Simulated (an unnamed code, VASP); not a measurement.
## AlAs: VASP beside the unnamed code

```
CELL_PARAMETERS angstrom
0.00000 2.86567 2.80841
2.86567 0.00000 2.80841
2.86567 2.86567 0.00000
ATOMIC_POSITIONS crystal
Al 0.00000 0.00000 0.00000
As 0.25000 0.25000 0.25000
```

Change from the starting cell: strained cell.

Alike in both runs: functional PBEsol; k mesh 8 × 8 × 8; occupations gaussian, width 0.02 eV; no spin polarisation.

The unnamed code relaxed the structure, and its values are those at the end. VASP's run is a single point on that final structure, the one shown.

|  | VASP | unnamed code |
| --- | --- | --- |
| version | VASP 6.6.1 | unnamed code |
| potentials or method | VASP PAW PBE potentials, release 64 (Al, As) | scalar-relativistic, plane waves, PAW |
| plane-wave cutoff (eV) | 520 | 420 |
| valence electrons in the cell | 8 | 18 |

|  | VASP | unnamed code | unnamed code less VASP |
| --- | --- | --- | --- |
| gap on the k mesh at the Fermi level (eV) | 1.22 | 1.23 | +0.011 |
| least direct gap on the mesh (eV) | 1.78 | 1.76 | -0.017 |
| pressure (GPa) | -0.4 | -0.7 | -0.26 |

The two sets of potentials don't hold the same shells in valence. The unnamed code warned: «stress_scf_threshold_loose».

Caveats: the PAW data sets were made with another functional, which shifts forces and pressure a little (VASP). A k mesh can miss the band edges.

How long it took:

- unnamed code: 0.67 s of wall time on 4 threads of an Intel Xeon 6975P-C (Granite Rapids), started by `dft run input.yaml --threads 4 --pin off --max-ram 10240MiB --backend cpu --events-out ev --progress --plain --runs-dir out`.

Each time is that of a single run on a host shared with other jobs, which can slow it. The unnamed code's time covers its whole relaxation. The unnamed code was a development build. These times show the scale of the cost.
